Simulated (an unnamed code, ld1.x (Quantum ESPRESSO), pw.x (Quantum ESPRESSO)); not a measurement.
pw.x on sc Ta: one setting changed

Potential: PAW, ld1.x (Quantum ESPRESSO) 7.5, PBE; core [Kr] 4d10 4f14, reference 5s2 5p6 5d3 6s2 6p0; waves: 5s (bound): rcut 1.40, rcutus 1.65 bohr; 6s (bound): rcut 1.40, rcutus 1.65 bohr; 5p (bound): rcut 2.50, rcutus 2.70 bohr; 6p (bound, empty): rcut 2.50, rcutus 2.70 bohr; 5d (bound): rcut 1.30, rcutus 1.80 bohr; 5d channel at 0.2 Ry: rcut 1.30, rcutus 1.80 bohr; local part: all-electron potential smoothed inside 2.40 bohr (lloc = -2); core correction: Bessel-smoothed model core inside 1.55 bohr; augmentation: PSQ, inside the norm-conserving radii.

The reference run (k-mesh 12³, cutoffs 50/400 Ry, Fermi–Dirac 0.01 Ry, mixing_beta 0.4, conv_thr 1e-9, no spin) gives 2.43 GPa at 20.376 Å³/atom, where all-electron LAPW gives 1.79 GPa. This run, with its own iteration cap, changes smearing to fermi, a wrong or extreme entry chosen on purpose.

```
&control
  calculation='scf', prefix='x', pseudo_dir='./', outdir='./tmp', tstress=.true., disk_io='none'
/
&system
  ibrav=0, nat=1, ntyp=1, ecutwfc=50, ecutrho=400, nbnd=14,
  occupations='smearing', smearing='fermi', degauss=0.01
/
&electrons
  conv_thr=1e-09, mixing_beta=0.4, electron_maxstep=70
/
ATOMIC_SPECIES
Ta 1.0 Ta.UPF
CELL_PARAMETERS angstrom
  2.73132247 0.00000000 0.00000000
  0.00000000 2.73132247 0.00000000
  0.00000000 0.00000000 2.73132247
ATOMIC_POSITIONS crystal
Ta 0.0000 0.0000 0.0000
K_POINTS automatic
12 12 12 0 0 0
```

```bash
pw.x < Ta.scf.in > Ta.scf.out
```

**Question.** How does the run end?

**Answer.** It stops with "set_occupations: smearing fermi unknown".

```
Error in routine  set_occupations (1):
      smearing fermi unknown
```

Cost: one of the runs behind this needed 3 s of wall time on one thread of Arm Neoverse N1. The host was shared, so the time is rough.
